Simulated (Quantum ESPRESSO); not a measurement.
Crystal: CuO.

```
CELL_PARAMETERS angstrom
2.55255 0.00000 0.00000
0.00000 2.55255 0.00000
0.00000 0.00000 2.55255
ATOMIC_POSITIONS crystal
Cu 0.00000 0.00000 0.00000
O 0.50000 0.50000 0.50000
```

Measurements of this composition are mostly on another form, of space group No. 15.

Base run:

```yaml
Program: Quantum ESPRESSO 7.5
Functional: PBEsol
Potentials_or_basis: SSSP 1.3 efficiency PBE
Cutoff: 748 eV
Density_cutoff: 5987 eV
k_mesh: 10 × 10 × 10
Occupations: fermi-dirac, width 0.05 eV
Spin: no spin polarisation
Hubbard_terms: Cu d U = 5 eV
```

Its results: band gap on the k mesh none (metal or under the smearing width); pressure 14.0 GPa.

Problem. After a change of settings the same cell gave: band gap on the k mesh none (metal or under the smearing width); pressure 11.9 GPa. Which change was it?
A. functional from PBEsol to PBE; hubbard terms from Cu d U = 5 eV to none; hubbard projectors from ortho-atomic to none
B. hubbard terms from Cu d U = 5 eV to Cu d U = 3 eV
C. hubbard terms from Cu d U = 5 eV to none
D. hubbard terms from Cu d U = 5 eV to Cu d U = 1 eV

Solution. B.

Caveats: the potentials were made for another functional, which shifts forces and pressure; an odd number of electrons without spin polarisation forces a metal; a magnetic or distorted state may lie lower; the run has no spin polarisation; U without spin polarisation on a metal has little footing.

Not every run made on this cell is shown here.

Wall-clock times with 2 atoms in the input: PBE single point, 10 s on one thread of Arm Neoverse V2; PBEsol single point, 23 s on one thread of AMD EPYC 7571; PBEsol+U single point (7 runs), 28 to 34 s each on one thread of AMD EPYC 7571. Launch command: `OMP_NUM_THREADS=1 pw.x -in pw.in > pw.out`. The times give a sense of scale, and aren't a controlled comparison. The hosts were shared with other jobs.
